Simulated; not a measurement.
# Trial structures of Be2S: starts and ends

All numbers below come from DFT PBE, scalar-relativistic, plane waves, PAW. All cells share a 420 eV cutoff and Γ-centred k meshes spaced about 0.3 Å⁻¹ or finer (0.25 for metals, 2π included). No spin polarisation in the final relaxations.

Each guess was relaxed in cell and atoms at zero pressure, within the symmetry of its start. These are static total energies at zero pressure. Coordination counts S atoms around Be (those within 1.25 times the shortest such distance or 1.15 times the sum of covalent radii; the shortest distance is added where it is long for a bond; a slash parts the counts of unlike sites).

```tsv
guess	made from	start group	V start (Å³/atom)	end group	V end (Å³/atom)	coordination at the end	gap on mesh (eV)	E over the lowest end (meV/atom)
1	a cell proposed by chemical analogy	Pnma	12.1	Pnma	15.1	Be 2	0	0
2	Ag2S type	Pc	12.0	Pc	13.4	Be 1/3	0	255
3	GeSe2 type	I-4	12.6	I-42d	12.6	Be 2	0.28	273
4	random cell	P4	14.4	?	?	?	?	?
5	a cell proposed by chemical analogy	P-6m2	12.1	P-6m2	13.6	Be 3	0	347
6	Ce2Sb type	C2/m	12.9	C2/m	15.1	Be 2 from 2.4 Å/3	0	203
```

Guess 4 as it starts:

```xyz
6
Lattice="3.6123 0.0000 0.0000 0.0000 3.6123 0.0000 0.0000 0.0000 6.6317" Properties=species:S:1:pos:R:3 pbc="T T T"
Be    2.5211    0.2381    4.4291
Be    1.0912    3.3742    4.4291
Be    3.3742    2.5211    4.4291
Be    0.2381    1.0912    4.4291
S     0.0000    0.0000    0.3452
S     1.8062    1.8062    0.1513
```

Q: Fill in the missing row: what does this guess relax into, and where does it rank?

A: It ends in space group P4bm (No. 100), with a = 4.545 Å, c = 5.611 Å, 19.3 Å³/atom and a gap of 1.72 eV; its coordination is Be 2. It lies 0.31 eV/atom over the lowest end, above guess 3 and below guess 5. Counting S atoms around Be, this end and the lowest (guess 1) both have Be 2.

```
CELL_PARAMETERS angstrom
4.54536 0.00000 0.00000
0.00000 4.54536 0.00000
0.00000 0.00000 5.61062
ATOMIC_POSITIONS crystal
Be 0.68972 0.18972 0.71748
Be 0.31028 0.81028 0.71748
Be 0.81028 0.68972 0.71748
Be 0.18972 0.31028 0.71748
S 0.00000 0.00000 0.93825
S 0.50000 0.50000 0.93825
```

The zero of energy is the elements' standard structures at the same level; no fitted shifts are applied.

Q: Is the lowest end bound against the elements?

A: Yes: its formation energy is −0.34 eV/atom. Whether it is stable depends on the other phases of the system, which aren't compared here.

Weakly bound directions are ill-defined at this level, which has no dispersion term (Pnma, C2/m, P4bm), and this can change margins and order among such cells. Kohn–Sham gaps at this level usually fall short of measured ones. The zero gap of C2/m may come from the functional, which often closes small gaps, or the cell may be a true semimetal. The reference form of S is held partly by dispersion forces, which this level lacks. The Pnma cell has imaginary phonons, to 39i cm⁻¹ on its k mesh, which in a cell without a gap can be an artefact. Without a clear test, and held by symmetry: C2/m, Pc, I-42d, P4bm and P-6m2. A lower structure may well exist outside this small set. Some types were kept out of the candidates beforehand, so the set may lack a known form.

Sulphur coordination alone doesn't set the energy: three ends share Be 2, yet they span the range from the lowest cell to 0.31 eV/atom above it. Volume doesn't order the set either. The composition is beryllium-rich: once sulphur is counted as sulphide, two valence electrons per formula unit remain, and these probably go into Be–Be bonding. How well each framework accommodates them, alongside the polar Be–S bonds, is a likely source of the spread.

The P4bm end shows this most plainly. Its beryllium atoms form a flat net with Be–Be contacts only modestly longer than in the metal, and sulphur caps one side only. The gap of 1.72 eV suggests that the extra electrons fill bonding states of this net, but a gap evidently doesn't ensure a low energy here.

The negative formation energy mainly reflects the strength of Be–S bonding. Zinc-blende BeS gains from the same bonding without surplus electrons, so decomposition of Be2S into BeS and beryllium metal is probably favourable.

Cost: 12 of the runs behind this (inputs of 3 to 12 atoms; 2 unconverged or failed) lasted 8.4 s to 4 min of wall time each (median 60 s), on one thread of Intel Xeon at 2.7 GHz. Launch command: `dft run input.yaml --threads 1 --pin off --max-ram 2560MiB --backend cpu --events-out ev --progress --plain --runs-dir out`. The hosts were shared, and the program was a development build.
